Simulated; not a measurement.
Geometry optimisation: input, command and trajectory.

```yaml
crystal:
  lattice:
    - [-3.4842615687, 3.4842615687, 3.1552433739]
    - [3.4842615687, -3.4842615687, 3.1552433739]
    - [3.4842615687, 3.4842615687, -3.1552433739]
  atoms:
    - { symbol: Nb, position: [0.25, 0.75, 0.5] }
    - { symbol: Nb, position: [0.5, 0.5, 0.0] }
    - { symbol: In, position: [0.75, 0.25, 0.5] }
    - { symbol: In, position: [0.0, 0.0, 0.0] }
    - { symbol: O, position: [0.1368, 0.3211, 0.8157] }
    - { symbol: O, position: [0.0711, 0.7554, 0.6843] }
    - { symbol: O, position: [0.5054, 0.3211, 0.1843] }
    - { symbol: O, position: [0.0711, 0.3868, 0.3157] }
    - { symbol: O, position: [0.6132, 0.9289, 0.6843] }
    - { symbol: O, position: [0.6789, 0.8632, 0.1843] }
    - { symbol: O, position: [0.2446, 0.9289, 0.3157] }
    - { symbol: O, position: [0.6789, 0.4946, 0.8157] }
basis:
  ecutwfc: 420
kpoints:
  mp_grid: { grid: [4, 4, 4] }
hamiltonian:
  xc: pbe
scf:
  occupations: { method: gaussian, width: 0.1 }
  lower_state_search: "off"
output:
  forces: true
  stress: true
  eigenvalues: true
relax:
  adjacent_minimum: "off"
  f_tol: 0.04
  max_steps: 70
  cell: { stress_tol: 0.4 }
```

```bash
dft run input.yaml --threads 1 --pin off --max-ram 2560MiB --backend cpu --events-out ev --progress --plain --runs-dir out
```

Computed with DFT PBE, scalar-relativistic, plane waves, PAW.

Of 9 frames 9 are shown, positions in Å and forces in eV/Å; the SCF threshold varies from step to step. Steps run on the plane waves of an earlier cell, with a Pulay correction in the pressure. The basis is chosen afresh for the last frame, the zero of the energies, and at times for earlier ones too; energy and pressure step there, also at an unchanged geometry. Here that happened at step 6 (-9 meV/atom, 1.0 GPa); the frames before carry an error of that size.

```xyz
12
Lattice="-3.4843 3.4843 3.1552 3.4843 -3.4843 3.1552 3.4843 3.4843 -3.1552" Properties=species:S:1:pos:R:3:forces:R:3 pbc="T T T" step=1 free_energy_over_end_meV_per_atom=368.87 pressure_GPa=36.51
Nb    3.4843    0.0000    1.5776    0.0000    0.0000    0.0000
Nb    0.0000    0.0000    3.1552    0.0000    0.0000    0.0000
In    0.0000    3.4843    1.5776    0.0000    0.0000    0.0000
In    0.0000    0.0000    0.0000    0.0000    0.0000    0.0000
O     3.4843    2.2000   -1.1289    0.0000   -6.2271   -4.2877
O     4.7686    0.0000    0.4487    6.2271    0.0000   -4.2877
O     0.0000    1.2843    2.0263    0.0000    6.2271   -4.2877
O     2.2000    0.0000    0.4487   -6.2271    0.0000   -4.2877
O     3.4843    1.2843    2.7066    0.0000    6.2271    4.2877
O     1.2843    0.0000    4.2842    6.2271    0.0000    4.2877
O     3.4843   -1.2843    2.7066    0.0000   -6.2271    4.2877
O     2.2000    3.4843    1.1289   -6.2271    0.0000    4.2877
12
Lattice="-3.5426 3.5426 3.2940 3.5426 -3.5426 3.2940 3.5426 3.5426 -3.2940" Properties=species:S:1:pos:R:3:forces:R:3 pbc="T T T" step=2 free_energy_over_end_meV_per_atom=32.78 pressure_GPa=2.81
Nb    3.5426    0.0000    1.6470    0.0000    0.0000    0.0000
Nb    0.0000    0.0000    3.2940    0.0000    0.0000    0.0000
In    0.0000    3.5426    1.6470    0.0000    0.0000    0.0000
In    0.0000    0.0000    0.0000    0.0000    0.0000    0.0000
O     3.5426    2.1525   -1.1921    0.0000   -0.9889   -0.2957
O     4.9328    0.0000    0.4549    0.9889    0.0000   -0.2957
O     0.0000    1.3901    2.1019    0.0000    0.9889   -0.2957
O     2.1525    0.0000    0.4549   -0.9889    0.0000   -0.2957
O     3.5426    1.3901    2.8391    0.0000    0.9889    0.2957
O     1.3901    0.0000    4.4861    0.9889    0.0000    0.2957
O     3.5426   -1.3901    2.8391    0.0000   -0.9889    0.2957
O     2.1525    3.5426    1.1921   -0.9889    0.0000    0.2957
12
Lattice="-3.5111 3.5111 3.3632 3.5111 -3.5111 3.3632 3.5111 3.5111 -3.3632" Properties=species:S:1:pos:R:3:forces:R:3 pbc="T T T" step=3 free_energy_over_end_meV_per_atom=13.89 pressure_GPa=0.61
Nb    3.5111    0.0000    1.6816    0.0000    0.0000    0.0000
Nb    0.0000    0.0000    3.3632    0.0000    0.0000    0.0000
In    0.0000    3.5111    1.6816    0.0000    0.0000    0.0000
In    0.0000    0.0000    0.0000    0.0000    0.0000    0.0000
O     3.5111    2.0984   -1.1884    0.0000   -0.3330   -0.0029
O     4.9237    0.0000    0.4932    0.3330    0.0000   -0.0029
O     0.0000    1.4126    2.1748    0.0000    0.3330   -0.0029
O     2.0984    0.0000    0.4932   -0.3330    0.0000   -0.0029
O     3.5111    1.4126    2.8700    0.0000    0.3330    0.0029
O     1.4126    0.0000    4.5516    0.3330    0.0000    0.0029
O     3.5111   -1.4126    2.8700    0.0000   -0.3330    0.0029
O     2.0984    3.5111    1.1884   -0.3330    0.0000    0.0029
12
Lattice="-3.5028 3.5028 3.3830 3.5028 -3.5028 3.3830 3.5028 3.5028 -3.3830" Properties=species:S:1:pos:R:3:forces:R:3 pbc="T T T" step=4 free_energy_over_end_meV_per_atom=10.18 pressure_GPa=0.06
Nb    3.5028    0.0000    1.6915    0.0000    0.0000    0.0000
Nb    0.0000    0.0000    3.3830    0.0000    0.0000    0.0000
In    0.0000    3.5028    1.6915    0.0000    0.0000    0.0000
In    0.0000    0.0000    0.0000    0.0000    0.0000    0.0000
O     3.5028    2.0646   -1.1673    0.0000    0.0673    0.0967
O     4.9409    0.0000    0.5242   -0.0673    0.0000    0.0967
O     0.0000    1.4381    2.2157    0.0000   -0.0673    0.0967
O     2.0646    0.0000    0.5242    0.0673    0.0000    0.0967
O     3.5028    1.4381    2.8588    0.0000   -0.0673   -0.0967
O     1.4381    0.0000    4.5503   -0.0673    0.0000   -0.0967
O     3.5028   -1.4381    2.8588    0.0000    0.0673   -0.0967
O     2.0646    3.5028    1.1673    0.0673    0.0000   -0.0967
12
Lattice="-3.5026 3.5026 3.3954 3.5026 -3.5026 3.3954 3.5026 3.5026 -3.3954" Properties=species:S:1:pos:R:3:forces:R:3 pbc="T T T" step=5 free_energy_over_end_meV_per_atom=10.03 pressure_GPa=-0.02
Nb    3.5026    0.0000    1.6977    0.0000    0.0000    0.0000
Nb    0.0000    0.0000    3.3954    0.0000    0.0000    0.0000
In    0.0000    3.5026    1.6977    0.0000    0.0000    0.0000
In    0.0000    0.0000    0.0000    0.0000    0.0000    0.0000
O     3.5026    2.0610   -1.1594    0.0000   -0.0129   -0.0028
O     4.9442    0.0000    0.5383    0.0129    0.0000   -0.0028
O     0.0000    1.4416    2.2360    0.0000    0.0129   -0.0028
O     2.0610    0.0000    0.5383   -0.0129    0.0000   -0.0028
O     3.5026    1.4416    2.8572    0.0000    0.0129    0.0028
O     1.4416    0.0000    4.5549    0.0129    0.0000    0.0028
O     3.5026   -1.4416    2.8572    0.0000   -0.0129    0.0028
O     2.0610    3.5026    1.1594   -0.0129    0.0000    0.0028
12
Lattice="-3.5026 3.5026 3.3954 3.5026 -3.5026 3.3954 3.5026 3.5026 -3.3954" Properties=species:S:1:pos:R:3:forces:R:3 pbc="T T T" step=6 free_energy_over_end_meV_per_atom=0.95 pressure_GPa=0.96
Nb    3.5026    0.0000    1.6977    0.0000    0.0000    0.0000
Nb    0.0000    0.0000    3.3954    0.0000    0.0000    0.0000
In    0.0000    3.5026    1.6977    0.0000    0.0000    0.0000
In    0.0000    0.0000    0.0000    0.0000    0.0000    0.0000
O     3.5026    2.0610   -1.1594    0.0000   -0.0168   -0.0032
O     4.9442    0.0000    0.5383    0.0168    0.0000   -0.0032
O     0.0000    1.4416    2.2360    0.0000    0.0168   -0.0032
O     2.0610    0.0000    0.5383   -0.0168    0.0000   -0.0032
O     3.5026    1.4416    2.8572    0.0000    0.0168    0.0032
O     1.4416    0.0000    4.5549    0.0168    0.0000    0.0032
O     3.5026   -1.4416    2.8572    0.0000   -0.0168    0.0032
O     2.0610    3.5026    1.1594   -0.0168    0.0000    0.0032
12
Lattice="-3.4977 3.4977 3.4279 3.4977 -3.4977 3.4279 3.4977 3.4977 -3.4279" Properties=species:S:1:pos:R:3:forces:R:3 pbc="T T T" step=7 free_energy_over_end_meV_per_atom=0.52 pressure_GPa=0.26
Nb    3.4977    0.0000    1.7140    0.0000    0.0000    0.0000
Nb    0.0000    0.0000    3.4279    0.0000    0.0000    0.0000
In    0.0000    3.4977    1.7140    0.0000    0.0000    0.0000
In    0.0000    0.0000    0.0000    0.0000    0.0000    0.0000
O     3.4977    2.0573   -1.1632    0.0000   -0.0322   -0.0078
O     4.9381    0.0000    0.5508    0.0322    0.0000   -0.0078
O     0.0000    1.4404    2.2648    0.0000    0.0322   -0.0078
O     2.0573    0.0000    0.5508   -0.0322    0.0000   -0.0078
O     3.4977    1.4404    2.8771    0.0000    0.0322    0.0078
O     1.4404    0.0000    4.5911    0.0322    0.0000    0.0078
O     3.4977   -1.4404    2.8771    0.0000   -0.0322    0.0078
O     2.0573    3.4977    1.1632   -0.0322    0.0000    0.0078
12
Lattice="-3.4968 3.4968 3.4384 3.4968 -3.4968 3.4384 3.4968 3.4968 -3.4384" Properties=species:S:1:pos:R:3:forces:R:3 pbc="T T T" step=8 free_energy_over_end_meV_per_atom=0.59 pressure_GPa=-0.01
Nb    3.4968    0.0000    1.7192    0.0000    0.0000    0.0000
Nb    0.0000    0.0000    3.4384    0.0000    0.0000    0.0000
In    0.0000    3.4968    1.7192    0.0000    0.0000    0.0000
In    0.0000    0.0000    0.0000    0.0000    0.0000    0.0000
O     3.4968    2.0536   -1.1613    0.0000   -0.0019   -0.0010
O     4.9400    0.0000    0.5579    0.0019    0.0000   -0.0010
O     0.0000    1.4432    2.2771    0.0000    0.0019   -0.0010
O     2.0536    0.0000    0.5579   -0.0019    0.0000   -0.0010
O     3.4968    1.4432    2.8805    0.0000    0.0019    0.0010
O     1.4432    0.0000    4.5997    0.0019    0.0000    0.0010
O     3.4968   -1.4432    2.8805    0.0000   -0.0019    0.0010
O     2.0536    3.4968    1.1613   -0.0019    0.0000    0.0010
12
Lattice="-3.4968 3.4968 3.4384 3.4968 -3.4968 3.4384 3.4968 3.4968 -3.4384" Properties=species:S:1:pos:R:3:forces:R:3 pbc="T T T" step=9 free_energy_over_end_meV_per_atom=0.00 pressure_GPa=0.01
Nb    3.4968    0.0000    1.7192    0.0000    0.0000    0.0000
Nb    0.0000    0.0000    3.4384    0.0000    0.0000    0.0000
In    0.0000    3.4968    1.7192    0.0000    0.0000    0.0000
In    0.0000    0.0000    0.0000    0.0000    0.0000    0.0000
O     3.4968    2.0536   -1.1613    0.0000   -0.0022   -0.0009
O     4.9400    0.0000    0.5579    0.0022    0.0000   -0.0009
O     0.0000    1.4432    2.2771    0.0000    0.0022   -0.0009
O     2.0536    0.0000    0.5579   -0.0022    0.0000   -0.0009
O     3.4968    1.4432    2.8805    0.0000    0.0022    0.0009
O     1.4432    0.0000    4.5997    0.0022    0.0000    0.0009
O     3.4968   -1.4432    2.8805    0.0000   -0.0022    0.0009
O     2.0536    3.4968    1.1613   -0.0022    0.0000    0.0009
```

The start puts this composition into another compound's structure type, which needn't suit it. At the end the space group is I4_1/amd (tolerance 0.05 Å).

It took 2.5 min on 1 thread of Intel(R) Xeon(R) Processor @ 2.50GHz (Skylake/Cascade Lake) (shared host), peak memory 0.53 GiB.

The k mesh is coarse.